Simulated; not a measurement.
**Two states of Gd₂InAg₄Sn**

```xyz
8
Lattice="-3.5420 0.0693 3.5952 3.5829 -0.0037 3.6361 -0.0730 7.0216 0.0657" Properties=species:S:1:pos:R:3 pbc="T T T"
Gd   -3.5530    3.7211    3.6238
Gd   -0.1422    6.9890    3.7416
Ag   -1.7551    1.8084    5.4052
Ag   -1.7618    5.3974    1.8150
Ag   -1.8135    5.3576    5.3514
Ag    1.7621    1.7710    5.4206
Sn    0.0113    0.0738    0.0205
In    0.0166    3.5975    3.5985
```

Method: r2SCAN; PAW, plane waves to 500 eV, 4×4×3 (shifted by 0.5, 0, 0.5 steps) mesh, fermi-dirac occupations (width 0.1 eV), atoms fixed.

State A: Gd1 up, Gd2 up (collinear spin). State B: Gd1 up, Gd2 down (collinear spin).

Problem. Compare the two self-consistent states.

Solution. State B is lower by 3.4 meV an atom at zero smearing; in free energy at this smearing B lies -2.9 meV an atom from A. So small a gap isn't resolved on this mesh where a state is a metal.

| state | free energy (meV/atom) | largest moment in a small sphere (μB) | net moment (μB/cell) | gap on mesh (eV) | pressure (GPa) | largest force (eV/Å) |
| --- | --- | --- | --- | --- | --- | --- |
| A | 2.9 | 7.06 | 14.15 | metal | -3.3 | 1.16 |
| B | 0.0 | 7.10 | 0.00 | metal | -3.4 | 1.16 |

Origin: a cell with a point defect, so it need not be a known compound. Caveats: the k mesh is coarse if the cell is a metal; f shells without a U or exact exchange are poorly placed.

Run times: of two timed runs behind this (inputs of 8 atoms), the shorter needed 4.5 min of wall time and the longer 4.8 min, on one thread (processor not recorded). The program was a development build.
